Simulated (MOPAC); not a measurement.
Settings test, MOPAC on BiTeBr

Simulated with MOPAC 23.2.5. This is a test of settings. The cell was built from a prototype and was relaxed with r2SCAN in plane waves (unnamed code). It may be hypothetical. It is a single sheet, repeated along a and b, with vacuum along c. All runs are without spin polarisation.

The sheet's in-plane cell has a = 4.321 Å, b = 4.321 Å (γ = 120.0°), and its outermost atoms lie 3.55 Å apart along the normal. Bi is surrounded by 3 Te at 3.04 Å and 3 Br at 3.08 Å; Te is surrounded by 3 Bi at 3.04 Å; Br is surrounded by 3 Bi at 3.08 Å.

The base run uses PM7 on a cluster of 27 atoms.

```
PM7 1SCF GRADIENTS AUX(PRECISION=6) THREADS=1
crystal as a cluster of 3x3x1 conventional cells

Bi 0.000000 1 0.000000 1 9.025458 1
Te -0.000000 1 2.494538 1 10.760216 1
Br 2.160333 1 1.247269 1 7.214327 1
Bi -2.160333 1 3.741807 1 9.025458 1
Te -2.160333 1 6.236344 1 10.760216 1
Br -0.000000 1 4.989076 1 7.214327 1
Bi -4.320666 1 7.483613 1 9.025458 1
Te -4.320666 1 9.978151 1 10.760216 1
Br -2.160333 1 8.730882 1 7.214327 1
Bi 4.320666 1 0.000000 1 9.025458 1
Te 4.320666 1 2.494538 1 10.760216 1
Br 6.480999 1 1.247269 1 7.214327 1
Bi 2.160333 1 3.741807 1 9.025458 1
Te 2.160333 1 6.236344 1 10.760216 1
Br 4.320666 1 4.989076 1 7.214327 1
Bi -0.000000 1 7.483613 1 9.025458 1
Te -0.000000 1 9.978151 1 10.760216 1
Br 2.160333 1 8.730882 1 7.214327 1
Bi 8.641332 1 0.000000 1 9.025458 1
Te 8.641332 1 2.494538 1 10.760216 1
Br 10.801665 1 1.247269 1 7.214327 1
Bi 6.480999 1 3.741807 1 9.025458 1
Te 6.480999 1 6.236344 1 10.760216 1
Br 8.641332 1 4.989076 1 7.214327 1
Bi 4.320666 1 7.483613 1 9.025458 1
Te 4.320666 1 9.978151 1 10.760216 1
Br 6.480999 1 8.730882 1 7.214327 1
Tv 12.961999 1 0.000000 1 0.000000 1
Tv -6.480999 1 11.225420 1 0.000000 1
```

Command: `mopac run.mop`. It took 1.7 s on 1 thread of Arm Neoverse N1 (shared host), peak memory 0.021 GiB.

It converged with a gap of 6.49 eV. MOPAC's gap is a Hartree-Fock orbital gap, usually far wider than a measured one, and its energy is the heat of formation.

Each further run moved one setting: CUTOFP (reach of the lattice sums in Å); method (Hamiltonian); cluster (size of the cluster in conventional cells). Changes are from the base run, which isn't itself converged in every setting; energies of another Hamiltonian, functional, basis or charge aren't compared.

```tsv
setting	how it ended	gap change (eV)	energy change (meV/atom)	time (s)
CUTOFP = 40	converged	0.00	0.7	1.8
method = MNDOD	refused	–	–	0.06
method = AM1	converged	-3.89	–	10
method = PM6-ORG	refused	–	–	0.06
method = PM8 (poor on purpose)	refused	–	–	0.06
cluster = 1x1x1 (poor on purpose)	converged	-0.71	4315.2	0.3
cluster = 4x4x1	converged	-0.05	-9.5	3.8
```

CUTOFP = 40 changes nothing that matters here. With method = MNDOD nothing was computed: the Hamiltonian has no parameters for an element here. With method = PM6-ORG nothing was computed: the Hamiltonian has no parameters for an element here. With method = PM8 nothing was computed: the Hamiltonian has no parameters for an element here.

The end of the log, shortened, for method = MNDOD:

```
 Br: (MNDO/d): W.THIEL AND A.A.VOITYUK, J. PHYS. CHEM., 100, 616 (1996)
 DATA ARE NOT AVAILABLE FOR ELEMENT NO. 52
 DATA ARE NOT AVAILABLE FOR ELEMENT NO. 83
          SOME ELEMENTS HAVE BEEN SPECIFIED FOR WHICH
          NO PARAMETERS ARE AVAILABLE.  CALCULATION STOPPED.
          Parameters for some elements are missing
           Empirical Formula: Bi9 Te9 Br9  =    27 atoms
 *     Error and normal termination messages reported in this calculation     *
 * Parameters for some elements are missing                                   *
 * JOB ENDED NORMALLY                                                         *
 TOTAL JOB TIME:             0.01 SECONDS
 == MOPAC DONE ==
```

Spin-orbit coupling is left out; in compounds of Pb, Bi, Tl or Hg it can lower a gap by up to about 1 eV, split its edges or invert the bands.
